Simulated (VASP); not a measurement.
Set up this calculation in VASP 6.6.1, as the native input.

* Task: single point
* Functional: LDA
* Potentials or basis: VASP PAW LDA potentials, release 64 (B, N)
* Cutoff: 520 eV
* k mesh: 9 × 9 × 1
* Occupations: gaussian, width 0.1 eV
* Spin: no spin polarisation
* Dipole correction: yes
* Further INCAR settings: ALGO = Normal; EDIFF = 1e-06; NBANDS = 11

The structure of BN lies in POSCAR:

```
BN
1.0
    2.6304372260      0.0000000000      0.0000000000
   -1.3152186130      2.2780254608      0.0000000000
    0.0000000000      0.0000000000     28.0000000000
B N
1 1
Direct
    0.3333333333      0.6666666667      0.5055357143
    0.6666666667      0.3333333333      0.4944642857
```

The cell was built by a generator and needn't be a form met in nature.

These files were run (other wordings do the same):

INCAR

```
PREC = Accurate
ENCUT = 520
EDIFF = 1E-6
ISMEAR = 0
SIGMA = 0.1
LREAL = F
LASPH = T
NELM = 80
ALGO = Normal
ISIF = 2
LWAVE = F
LCHARG = T
LDIPOL = T
IDIPOL = 3
DIPOL = 0.5 0.5 0.500
GGA = CA
LELF = T
LVHAR = T
LVACPOTAV = T
NBANDS = 11
```

KPOINTS

```
regular mesh
0
Gamma
  9 9 1
```

Potentials or basis: VASP PAW LDA potentials, release 64 (B, N).

The run is started by

```sh
$ cat potpaw_LDA.64/B/POTCAR potpaw_LDA.64/N/POTCAR > POTCAR
$ mpirun -np 1 vasp_std > vasp.out
```

Results of the run:

| Property | Result |
| --- | --- |
| Largest force | 4.661 eV/Å |
| Band gap on the k mesh | 3.75 eV, direct |
| Ionisation potential of the upper face | 5.39 eV |

Wall time 20 s on 1 thread of AMD EPYC 9R45 (Zen 5), with other jobs on the host, peak memory 0.18 GiB.
